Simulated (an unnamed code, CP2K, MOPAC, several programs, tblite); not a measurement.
Energy against volume for SnS (zincblende), at fixed shape and fractional coordinates, computed by several methods (PBE and r2SCAN, where shown, with plane waves in the unnamed code); the cell shown is that of r2SCAN. The symmetry is F-43m (No. 216, cubic); conventional cell a = 6.480 Å, 34.02 Å³ an atom. Sn is surrounded by 4 S at 2.81 Å; S is surrounded by 4 Sn at 2.81 Å. These are computed values for a spin-unpolarised cell that may be hypothetical; none is a measurement. Energies count from each curve's lowest point; fits are third-order Birch-Murnaghan.

```cif
data_structure
_symmetry_space_group_name_H-M 'P 1'
_symmetry_Int_Tables_number 1
_cell_length_a 4.5822
_cell_length_b 4.5822
_cell_length_c 4.5822
_cell_angle_alpha 60.000
_cell_angle_beta 60.000
_cell_angle_gamma 60.000
_cell_volume 68.03
loop_
_atom_site_label
_atom_site_type_symbol
_atom_site_fract_x
_atom_site_fract_y
_atom_site_fract_z
_atom_site_occupancy
Sn1 Sn 0.00000 0.00000 0.00000 1
S1 S 0.25000 0.25000 0.25000 1
```

PM7 (MOPAC), on the shape of the cell shown, as a cluster of 64 atoms at the zone centre:
```csv
V (Å³/atom),E (meV/atom)
29.934,0.00
31.975,178.59
34.016,392.84
36.057,619.63
38.098,844.90
```
The lowest point is an end point, so the minimum isn't bracketed.

PBE/DZVP (CP2K), on the shape of the cell shown:
```
V (Å³/atom)  E (meV/atom)
     29.934        106.90
     31.975         37.21
     34.016          3.19
     36.057          0.00
     38.098         20.16
```
V₀ = 35.31 Å³ an atom and B₀ = 35 GPa.

**Question.** r2SCAN, on the shape of its own relaxed cell, gives
```
V (Å³/atom)  E (meV/atom)
     31.975         15.92
     32.996          3.78
     34.016          0.00
     35.037          3.54
     36.057         13.42
```
What equilibrium volume and bulk modulus follow?

**Answer.** V₀ = 34.01 Å³ an atom and B₀ = 38 GPa.

light PBE (260 eV, its own mesh), on the shape of the cell shown:
```
V (Å³/atom)  E (meV/atom)
     31.295         36.56
     32.656         18.81
     34.016          6.92
     35.377          0.00
     36.737         14.01
     38.098         34.83
```
The points scatter about a smooth fit, as a low cutoff and a light mesh can make them, so no fit is quoted.

GFN1-xTB (tblite), on the shape of the cell shown, as a cluster of 64 atoms at the zone centre:
```csv
V (Å³/atom),E (meV/atom)
29.934,0.00
31.975,50.49
34.016,144.53
36.057,277.74
38.098,440.51
```
The lowest point is an end point, so the minimum isn't bracketed.

Wall times, where recorded: PBE single point in the unnamed code (6 runs, 2 atoms), 0.34 to 0.48 s each on 2 threads; r2SCAN single point in the unnamed code (5 runs, 2 atoms), 2.3 to 2.5 s each on 2 threads. They ran on Arm Neoverse V2. The times give a sense of scale, and aren't a controlled comparison. The hosts were shared, and the unnamed code was a development build.
